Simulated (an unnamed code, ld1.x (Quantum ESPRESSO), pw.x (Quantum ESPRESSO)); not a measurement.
# Equation-of-state test of one PAW potential (H (Z = 1))

```json
{
  "Element": "hydrogen",
  "Generator": "ld1.x (Quantum ESPRESSO) 7.5",
  "Type": "PAW",
  "Functional": "PBEsol",
  "Relativity": "scalar-relativistic",
  "Frozen core": "none",
  "Valence charge": "1",
  "Reference configuration": "1s1",
  "Partial waves": "1s (bound): rcut 1.05, rcutus 1.45 bohr; 1s channel at 0.65 Ry: rcut 1.05, rcutus 1.45 bohr; 2p channel at 0.4 Ry: rcut 1.45, rcutus 1.55 bohr; 2p channel at 3.1 Ry: rcut 1.45, rcutus 1.55 bohr",
  "Local potential": "all-electron potential smoothed inside 1.35 bohr (lloc = -2)",
  "Core correction": "none",
  "Augmentation charge": "PSQ, inside the norm-conserving radii"
}
```

Crystal test: fcc H in pw.x 7.5, no spin, 18³ k-points, Fermi–Dirac smearing 0.01 Ry, cutoffs 40/420 Ry. The reference is all-electron LAPW (unnamed code) with the same functional, mesh and smearing; V0 and B0 come from Birch–Murnaghan fits to the pressures at five volumes. Errors are pseudo minus all-electron; Δ is the rms difference of the E(V) curves that follow from these fits, minima aligned, over ±6 % about the mean V0. Mesh and smearing are coarse, so the numbers serve the comparison and aren't converged zero-temperature values; the lattice is a test structure that the element need not adopt.

```tsv
V (Å³/atom)	P all-electron (GPa)	P pseudo (GPa)
2.771	6.23	7.06
2.844	2.90	3.65
2.917	-0.10	0.59
2.990	-2.80	-2.17
3.063	-5.23	-4.65
```

All-electron: a0 = 2.267 Å (V0 = 2.91 Å³/atom), B0 = 114.1 GPa.

Pseudopotential: mean pressure error (GPa): +0.70; a0 (Å): 2.272; a0 error (%): +0.20; B0 error (%): +0.2; Δ (meV/atom): 0.4.

Q: At the middle volume, how do free energy and pressure move when the wave cutoff is lowered (ecutrho held at 420 Ry)?

A:

```csv
cutoff (Ry),shift of F (meV/atom),shift of P (GPa)
18,+11.6,-2.73
24,+1.7,-0.51
32,+0.2,+0.00
```

The run at the middle volume (195 k-points, 3 iterations) took about 1.3 s on one core of a shared host (Neoverse-V1, 64 threads, 503 GiB, load 26).
